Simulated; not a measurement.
## A series in volume per atom on InP

All results are calculated. Periodic Kohn-Sham DFT of a crystal at fixed atoms; pressure and stress are positive in compression; the energy is the free energy less that of spherical unpolarised free atoms; site moments are those in the method's own spheres, positive along +z.

Cell of the first row (space group Fm-3m, No. 225):
```
InP
1.0
      0.0000     2.7145     2.7145
      2.7145     0.0000     2.7145
      2.7145     2.7145     0.0000
In P
1 1
Direct
  0.00000 0.00000 0.00000
  0.50000 0.50000 0.50000
```

Settings of every row: method all-electron LAPW; functional PBE; relativity scalar; k mesh 14x14x14; filling fermi-dirac; smearing width 0.08 eV; basis error target 0.5 meV/atom; nucleus gaussian.

Atom start moment: 0 on all atoms.

Limits: the cell comes from a prototype or a list of computed structures and needn't be the stable phase.

```csv
row,volume per atom (Å³),energy less free atoms (eV/atom),pressure (GPa)
1,20.001,-3.9319,5.234
2,20.841,?,?
3,21.267,-3.9514,0.01
4,21.692,-3.9496,-1.375
5,22.543,-3.9359,-3.691
```

Question: what energy less free atoms and pressure should row 2 give?

Worked fit of energy less free atoms. Take u = (V_r/V)^(2/3) − 1 with V_r = 21.48 Å³ an atom, which is twice the finite (Eulerian) strain; such expansions in the strain, on which the Birch-Murnaghan equation of state is built, carry the rest volume and the bulk modulus. The shown rows have u = 0.04871, 0.00667, -0.00653, -0.03169. Least squares give energy less free atoms = −3.95096 − 0.1339 × u + 10.781 × u² eV/atom; a straight line predicts inner rows, each left out in turn, worse (root mean square 0.011 against 5.6e-05 eV/atom). All shown rows lie on it to the printed digit. Its lowest point lies at u = 0.0062, or V = 21.28 Å³ an atom, and the curvature there gives the bulk modulus at fixed shape and fractions, B = (4/9)(1 + u)² E″(u)/V = 73 GPa. The withheld row has u = 0.02034, so the fit gives −3.95096 − 0.1339 × (0.02034) + 10.781 × (0.02034)² = -3.9492 eV/atom.

The calculation gave -3.9494 eV/atom. The fit lies 0.0002 eV/atom (1 % of the column's range) above it; its largest miss of a shown row is 0.0000 eV/atom.

Worked fit of pressure. Take u = (V_r/V)^(2/3) − 1 with V_r = 21.48 Å³ an atom, which is twice the finite (Eulerian) strain; such expansions in the strain, on which the Birch-Murnaghan equation of state is built, carry the rest volume and the bulk modulus. The shown rows have u = 0.04871, 0.00667, -0.00653, -0.03169. Least squares give pressure = −0.705 + 105.134 × u + 344.66 × u² GPa; a straight line predicts inner rows, each left out in turn, worse (root mean square 0.35 against 0.0036 GPa). The rows lie off it by 0.000, -0.002, 0.002, 0.000. The pressure vanishes at u = 0.0066, or V = 21.27 Å³ an atom, and there the bulk modulus at fixed shape and fractions is B = −V dP/dV = (2/3)(1 + u) dP/du = 73.6 GPa. The withheld row has u = 0.02034, so the fit gives −0.705 + 105.134 × (0.02034) + 344.66 × (0.02034)² = 1.576 GPa.

The calculation gave 1.567 GPa. The fit lies 0.009 GPa (0.1 % of the column's range) above it; its largest miss of a shown row is 0.002 GPa.

Time and hardware: 5 timed runs behind this (inputs of 2 atoms) needed 9.4 to 12 s of wall time each (median 9.6 s), on one thread (processor not recorded). Launch command: `dft run input.yaml --threads 1 --pin off --max-ram 2048MiB --backend cpu --events-out ev --progress --plain --runs-dir out`. The program was a development build.
